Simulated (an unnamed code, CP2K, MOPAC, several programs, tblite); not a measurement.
Energy against volume for Cs2SnBr6, vacancy-ordered double perovskite, at fixed shape and fractional coordinates, computed by several methods (PBE and r2SCAN, where shown, with plane waves in the unnamed code); the cell shown is that of r2SCAN. With free coordinates or axes held, a curve is too stiff, and on another method's shape its minimum isn't the method's own volume. It is cubic, Fm-3m (No. 225); a = 10.990 Å in the conventional setting, 36.87 Å³ an atom. Around Cs lie 12 Br at 3.89 Å; around Sn lie 6 Br at 2.63 Å; around Br lie 1 Sn at 2.63 Å and 4 Cs at 3.89 Å. The values are computed, spin-unpolarised, and not measurements. Energies count from each curve's lowest point; fits are third-order Birch-Murnaghan.

```xyz
9
Lattice="0.0000 5.4949 5.4949 5.4949 0.0000 5.4949 5.4949 5.4949 0.0000" Properties=species:S:1:pos:R:3 pbc="T T T"
Cs    2.7475    2.7475    2.7475
Cs    8.2424    8.2424    8.2424
Sn    0.0000    0.0000    0.0000
Br    8.3597    5.4949    5.4949
Br    5.4949    2.6301    5.4949
Br    5.4949    8.3597    5.4949
Br    2.6301    5.4949    5.4949
Br    5.4949    5.4949    8.3597
Br    5.4949    5.4949    2.6301
```

GFN2-xTB (tblite), on the shape of the cell shown, as a cluster of 36 atoms at the zone centre:

| V (Å³/atom) | E (meV/atom) |
| --- | --- |
| 32.446 | 95.44 |
| 34.658 | 50.99 |
| 36.870 | 22.92 |
| 39.082 | 7.09 |
| 41.295 | 0.00 |

The lowest point is an end point, so the minimum isn't bracketed.

PBE, on the shape of its own relaxed cell:
```csv
V (Å³/atom),E (meV/atom)
37.189,10.98
38.376,2.60
39.563,0.00
40.750,2.21
41.937,8.43
```
V₀ = 39.58 Å³ an atom and B₀ = 22 GPa.

r2SCAN, on the shape of its own relaxed cell:
```csv
V (Å³/atom),E (meV/atom)
34.658,12.52
35.764,2.88
36.870,0.00
37.976,2.77
39.082,10.25
```
V₀ = 36.85 Å³ an atom and B₀ = 27 GPa.

PM7 (MOPAC), on the shape of the cell shown, as a cluster of 36 atoms at the zone centre:

| V (Å³/atom) | E (meV/atom) |
| --- | --- |
| 32.446 | 2.17 |
| 34.658 | 0.00 |
| 36.870 | 43.81 |
| 39.082 | 117.84 |
| 41.295 | 206.62 |


**Question.** PBE/DZVP (CP2K), on the shape of the cell shown, gives

| V (Å³/atom) | E (meV/atom) |
| --- | --- |
| 32.446 | 116.02 |
| 34.658 | 46.68 |
| 36.870 | 11.27 |
| 39.082 | 0.00 |
| 41.295 | 5.91 |

What equilibrium volume and bulk modulus follow?

**Answer.** V₀ = 39.31 Å³ an atom and B₀ = 21 GPa.

Wall times, where recorded: PBE single point in the unnamed code (5 runs, 9 atoms), 8.5 to 12 s each on 2 threads; r2SCAN single point in the unnamed code (5 runs, 9 atoms), 18 to 19 s each on 2 threads. They ran on Arm Neoverse N1. The times give a sense of scale, and aren't a controlled comparison. The hosts were shared, and the unnamed code was a development build.
